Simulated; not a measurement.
Start of a relaxation of Si₂Br₃:

```
CELL_PARAMETERS angstrom
4.47800 0.00000 0.00000
-2.23900 3.87806 0.00000
0.00000 0.00000 7.00853
ATOMIC_POSITIONS crystal
Si 0.33333 0.66667 0.25000
Si 0.66667 0.33333 0.75000
Br 0.25000 0.25000 0.00000
Br 0.75000 0.00000 0.00000
Br 0.00000 0.75000 0.00000
```

The calculation used an electronic-structure code, DFT PBE, scalar-relativistic, plane waves, PAW. Cutoff 420 eV, Gaussian smearing, Γ-centred meshes. Cell and atoms relax first on a coarse mesh and then on a finer one. In between, the cell is made exact in the group found at 0.06 Å. In metals the finer mesh still leaves noise of several meV/atom or more. The steps can't lower the symmetry of their start. No spin polarisation.

A guess keeps its type if space group and coordination stay and the shape of the cell changes little (axis ratios within about 15 %, angles within 6°); the volume may change.

Problem. Will the relaxed cell still be of the starting type?

Solution. It doesn't keep its type. The symmetry stays P321 (No. 150). The volume per atom grows by 37.2 %, from 24.3 to 33.4 Å³. The shortest distance goes from 1.94 Å (Br–Br) to 2.56 Å (Si–Br). The ratio c/a of the conventional cell changes by a factor of 0.45. Counting neighbours within 15 % of an atom's shortest distance, the start has Br 2, Si 3 and the end Br 2, Si 3. In detail, at the end Si is surrounded by 3 Br at 2.56 Å; Br is surrounded by 2 Si at 2.56 Å.

Space group P321 (No. 150). a = 6.482 Å, b = 6.482 Å, c = 4.589 Å, α = 90.00°, β = 90.00°, γ = 120.00°
```json
{"atom": "Si", "site": "2d", "symmetry": "3..", "x": "0.3333", "y": "0.6667", "z": "0.3061"}
{"atom": "Br", "site": "3e", "symmetry": ".2.", "x": "0.3406", "y": "0.3406", "z": "0.0000"}
```

Formation energies are uncorrected and refer to the elements' standard structures at the same level. The references include crystalline Br.

Problem. At what energy does it end?

Solution. +0.14 eV/atom. It can't be a ground state, since the elements alone are lower.

The last run used a 6×6×8 mesh (in the run's order of axes) for its 5-atom cell and Gaussian smearing of 0.10 eV. Weakly bound directions are ill-defined at this level, which has no dispersion term. An odd number of electrons in the primitive cell allows no gap without spin; a larger cell or a magnetic state could open one. The cell is a metal run without spin; a magnetic state may lie lower. The reference form of Br is held partly by dispersion forces, which this level lacks. Symmetry constrained the relaxation, so the result can be a saddle point. Another cell of Si2Br3 relaxed alike, in P-3m1, lies 18 meV/atom lower, so this cell isn't the stable form at this level.

Wall-clock times with 5 atoms in the input, where recorded: PBE single point, 13 s; PBE cell relaxation (3 runs), 59 s to 4.3 min each. They ran on one thread of Intel Xeon at 2.5 GHz (Skylake/Cascade Lake). Launch command: `dft run input.yaml --threads 1 --pin off --max-ram 2560MiB --backend cpu --events-out ev --progress --plain --runs-dir out`. This isn't a like-for-like benchmark. The hosts were shared, and the program was a development build.
